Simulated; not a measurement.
Kick test of a cell of Al3BAs4

The structure comes from a generated guess, relaxed at this level; another structure or a mixture of phases may lie lower.

Level of theory: DFT PBE, scalar-relativistic, plane waves, PAW. Plane waves to 420 eV, a k mesh through Γ of 8×8×4 on the computed 8-atom cell and Gaussian smearing (0.02 eV); no spin polarisation.

The cell below (8 atoms, space group P-4m2 (No. 115)) is relaxed within its symmetry.

```
Al B As
1.0
     3.86123    0.00000    0.00000
     0.00000    3.86123    0.00000
     0.00000    0.00000   11.25524
Al B As
3 1 4
Direct
  0.00000 0.00000 0.73500
  0.50000 0.50000 0.00000
  0.00000 0.00000 0.26500
  0.50000 0.50000 0.50000
  0.50000 0.00000 0.86738
  0.00000 0.50000 0.13262
  0.50000 0.00000 0.39931
  0.00000 0.50000 0.60069
```

For the test it was strained at random (σ = 1.5 % a component), the atoms were moved at random (σ = 0.10 Å), and all was relaxed again on a coarse 4×4×2 mesh (in the run’s order of axes) with 0.10 eV smearing, with no symmetry imposed.

Problem. What happens?

Solution. It returns, within 1 meV/atom of the unmoved cell on that mesh and with the same symmetry when read at 0.1 Å. So it is stable against the distortions that fit this cell and that this random move excites. Modes that don't fit the cell aren't tested. Another cell of Al3BAs4 relaxed alike, in P-43m, lies 16 meV/atom lower, so this cell isn't the stable form at this level.

Wall time of the runs with 8 atoms in the input, where recorded: PBE single point, 5.7 s; PBE cell relaxation (3 runs), 53 s to 1.9 min each. They ran on one thread of Arm Neoverse V2. Launch command: `dft run input.yaml --threads 1 --pin off --max-ram 2560MiB --backend cpu --events-out ev --progress --plain --runs-dir out`. The times give a sense of scale, and aren't a controlled comparison. The hosts were shared, and the program was a development build.
